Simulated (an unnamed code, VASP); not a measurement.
InGaN2: VASP beside the unnamed code

Contents of INCAR:

```
PREC = Accurate
ENCUT = 520
EDIFF = 1E-6
ISMEAR = -1
SIGMA = 0.02
LREAL = F
LASPH = T
NELM = 100
ALGO = Fast
ISIF = 2
LWAVE = F
LCHARG = T
GGA = PE
LELF = T
LVHAR = T
NBANDS = 26
```

The input KPOINTS:

```
Automatic mesh
0
Gamma
  8 8 6
```

Contents of POSCAR:

```
InGaN2
1.0
    3.3162916601      0.0000000000      0.0000000000
    0.0000000000      3.3400057005      0.0000000000
    0.0000000000      0.0000000000      4.7917794326
Ga N In
1 2 1
Direct
    0.0000000000      0.0000000000      0.0004212728
    0.0000000000      0.5000000000      0.2192727458
    0.5000000000      0.0000000000      0.7795809791
    0.5000000000      0.5000000000      0.5007250023
```

Input for the unnamed code:

```yaml
crystal:
  lattice:
    - [3.3162916601, 0.0, 0.0]
    - [0.0, 3.3400057005, 0.0]
    - [0.0, 0.0, 4.7917794326]
  atoms:
    - { symbol: Ga, position: [0.0, 0.0, 0.0004212728] }
    - { symbol: "N", position: [0.0, 0.5, 0.2192727458] }
    - { symbol: In, position: [0.5, 0.5, 0.5007250023] }
    - { symbol: "N", position: [0.5, 0.0, 0.7795809791] }
kpoints:
  mp_grid: { grid: [8, 8, 6] }
  band_path:
    path:
      - [0.0, 0.0, 0.0]
      - [0.0, 0.5, 0.0]
      - [0.5, 0.5, 0.0]
      - [0.0, 0.0, 0.5]
      - [0.0, 0.5, 0.5]
      - [0.5, 0.5, 0.5]
    npoints: 1
hamiltonian:
  xc: pbe
scf:
  occupations: { method: fermi_dirac, width: 0.02 }
  n_extra_bands: 5
output:
  forces: true
  stress: true
  eigenvalues: true
```

Change from the starting cell: uniaxial_x strain -0.7%.

Alike in both runs: task single point; functional PBE; k mesh 8 × 8 × 6; occupations fermi-dirac, width 0.02 eV; no spin polarisation.

```csv
,VASP,unnamed code
version,VASP 6.6.1,unnamed code
potentials or method,"VASP PAW PBE potentials, release 64 (Ga_d, N, In_d)","plane waves, PAW"
plane-wave cutoff (eV),520,420
valence electrons in the cell,36,36
```

VASP gave:

* pressure (GPa): 6.3
* largest component of the traceless stress (GPa): 0.90
* rms of the force components (eV/Å): 0.006

Task: What did the unnamed code give for the same quantities?

Result: Pressure (GPa): 6.1; largest component of the traceless stress (GPa): 0.91; rms of the force components (eV/Å): 0.010.

The functional is the same, so the differences come from potentials, cutoffs and numerics.

Caveats: spin-orbit coupling is left out, which moves the levels of the heavy elements.
